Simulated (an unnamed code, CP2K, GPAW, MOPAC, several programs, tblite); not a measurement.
# What each method gives for K2PdBr6 (vacancy-ordered double perovskite)

K2PdBr6, vacancy-ordered double perovskite, relaxed with r2SCAN in the unnamed code, was computed with several methods. The symmetry is Fm-3m (No. 225, cubic); a = 10.334 Å in the conventional setting, 30.65 Å³ an atom. K is surrounded by 12 Br at 3.65 Å; Pd is surrounded by 6 Br at 2.48 Å; Br is surrounded by 1 Pd at 2.48 Å and 4 K at 3.65 Å. The structure was generated, not taken from experiment, and needn't be the ground state; spin polarisation is off.

```yaml
crystal:
  lattice:
    - [0.00000, 5.16697, 5.16697]
    - [5.16697, 0.00000, 5.16697]
    - [5.16697, 5.16697, 0.00000]
  atoms:
    - { symbol: K, position: [0.25000, 0.25000, 0.25000] }
    - { symbol: K, position: [0.75000, 0.75000, 0.75000] }
    - { symbol: Pd, position: [0.00000, 0.00000, 0.00000] }
    - { symbol: Br, position: [0.24035, 0.75965, 0.75965] }
    - { symbol: Br, position: [0.24035, 0.75965, 0.24035] }
    - { symbol: Br, position: [0.75965, 0.24035, 0.75965] }
    - { symbol: Br, position: [0.75965, 0.24035, 0.24035] }
    - { symbol: Br, position: [0.75965, 0.75965, 0.24035] }
    - { symbol: Br, position: [0.24035, 0.24035, 0.75965] }
```

Gaps and times are for a single point on this cell; volume and bulk modulus come from each method's own relaxation or energy curve at fixed shape, which is too stiff where a cell has free coordinates or axes. Times are rough, from shared hosts (Arm Neoverse V2), and each method has its own mesh and cell size. A dagger marks a closed or tiny gap in a crystal that DFT finds insulating: a failure of the method or a wrong SCF state. A double dagger marks a value from a curve with shape and coordinates held. PM6 (MOPAC), PM7 (MOPAC), GFN1-xTB (tblite), GFN2-xTB (tblite) treat a cluster of cells at its zone centre, which samples few k points: where these miss a band edge, the gap comes out too large for that reason alone. Gaps from k meshes are read at a limited set of points (mesh, symmetry points, PBE's band edges), so each method's own least gap may be somewhat smaller. xTB and the PM methods were fitted mostly to molecules, and can miss a solid's gap by electronvolts. Minimal bases can be far off for gaps. GLLB-SC's gap includes the derivative discontinuity. d marks a direct gap, i an indirect one (no mark: not told apart), a dash a value that wasn't computed or didn't pass its checks.

| method | kind | gap (eV) | own volume (Å³/atom) | bulk modulus (GPa) | atoms computed | processor time |
| --- | --- | --- | --- | --- | --- | --- |
| GFN1-xTB (tblite) | tight binding | 0.97 | 30.17‡ | 33‡ | 36 | – |
| GFN2-xTB (tblite) | tight binding | 1.08 | – | – | 36 | – |
| light PBE (260 eV, its own mesh) | light plane-wave | 0.41 i | – | – | 9 | 2.7 s |
| PM7 (MOPAC) | semi-empirical | 2.88 | 28.36‡ | 62‡ | 36 | – |
| PBE | semilocal | 0.43 i | 32.30 | 29‡ | 9 | 8 s |
| PM6 (MOPAC) | semi-empirical | 5.18 | – | – | 36 | – |
| PBE/SZV (CP2K) | small basis | overlap 0.01† | – | – | 9 | – |
| r2SCAN | semilocal | 0.61 i | 30.65 | 34‡ | 9 | 21 s |
| PBE/DZVP (CP2K) | small basis | 0.35 i | 32.25‡ | 29‡ | 9 | – |
| GLLB-SC (GPAW) | model potential | 1.10 | – | – | 9 | – |

Against r2SCAN (0.61 eV) and with closed or daggered gaps left aside, the nearest gap at the points sampled is that of PBE (-0.18 eV) and the farthest that of PM6 (MOPAC) (+4.57 eV). r2SCAN is only a yardstick of convenience: semilocal gaps usually lie below measured ones, which GLLB-SC and hybrids aim to mend.

Volumes against r2SCAN's: PBE +5.4 %.

The runs are scalar-relativistic, without spin-orbit coupling.
